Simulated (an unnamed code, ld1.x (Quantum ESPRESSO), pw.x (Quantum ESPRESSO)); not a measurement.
## From atom to crystal: PAW potential for As

* Element: arsenic (As)
* Generator: ld1.x (Quantum ESPRESSO) 7.5
* Type: PAW
* Functional: PBE
* Relativity: scalar-relativistic
* Frozen core: [Ar] 3d10
* Valence charge: 5
* Reference configuration: 4s1.75 4p3.25
* Partial waves: 4s (bound): rcut 1.45, rcutus 1.65 bohr; 4s channel at 1 Ry: rcut 1.45, rcutus 1.65 bohr; 4p (bound): rcut 1.35, rcutus 1.85 bohr; 4p channel at 1.75 Ry: rcut 1.35, rcutus 1.85 bohr; 4d channel at 0.35 Ry: rcut 1.55, rcutus 1.85 bohr
* Local potential: all-electron potential smoothed inside 1.40 bohr (lloc = -1)
* Core correction: Bessel-smoothed model core inside 1.05 bohr
* Augmentation charge: PSQ, inside the norm-conserving radii

Atomic tests: cutoffs needed: 12 Ry and 21 Ry (the cutoffs (Ry, on a coarse ladder) from which the occupation-weighted sum of valence levels, in a spherical-Bessel basis at the reference potential, stays within 10 and 1 mRy of its value at 400 Ry); ghost test: no extra level below or beside the all-electron valence levels (s, p, d, f tested) (spherical-Bessel basis up to 400 Ry, 20 bohr box); largest excitation error: -29 meV (all-electron minus pseudo) for 4s2 4p1, out of 7 test configurations.

Crystal test: bcc As in pw.x 7.5, no spin, 14³ k-points, Fermi–Dirac smearing 0.01 Ry, cutoffs 40/320 Ry. The reference is all-electron LAPW (unnamed code) with the same functional, mesh and smearing; V0 and B0 come from Birch–Murnaghan fits to the pressures at five volumes. Errors are pseudo minus all-electron; Δ is the rms difference of the E(V) curves that follow from these fits, minima aligned, over ±6 % about the mean V0. Mesh and smearing are coarse, so the numbers serve the comparison and aren't converged zero-temperature values; the lattice is a test structure that the element need not adopt.

```json
{"V (Å³/atom)": "18.145", "P all-electron (GPa)": "4.42", "P pseudo (GPa)": "3.67"}
{"V (Å³/atom)": "18.622", "P all-electron (GPa)": "1.94", "P pseudo (GPa)": "1.26"}
{"V (Å³/atom)": "19.100", "P all-electron (GPa)": "-0.22", "P pseudo (GPa)": "-0.85"}
{"V (Å³/atom)": "19.578", "P all-electron (GPa)": "-2.11", "P pseudo (GPa)": "-2.69"}
{"V (Å³/atom)": "20.055", "P all-electron (GPa)": "-3.75", "P pseudo (GPa)": "-4.29"}
```

All-electron: a0 = 3.365 Å (V0 = 19.05 Å³/atom), B0 = 81.7 GPa.

Pseudopotential: mean pressure error (GPa): -0.63; a0 (Å): 3.356; a0 error (%): -0.26; B0 error (%): +0.9; Δ (meV/atom): 2.7.

Task: At the middle volume, how do free energy and pressure move when the wave cutoff is lowered (ecutrho held at 320 Ry)?

Result:

```tsv
cutoff (Ry)	shift of F (meV/atom)	shift of P (GPa)
18	+14.7	-0.08
24	+7.1	-0.16
32	+0.4	-0.02
```

The run at the middle volume (104 k-points, 5 iterations) took about 7.9 s on one core of a shared host (Neoverse-V1, 64 threads, 251 GiB, load 29).
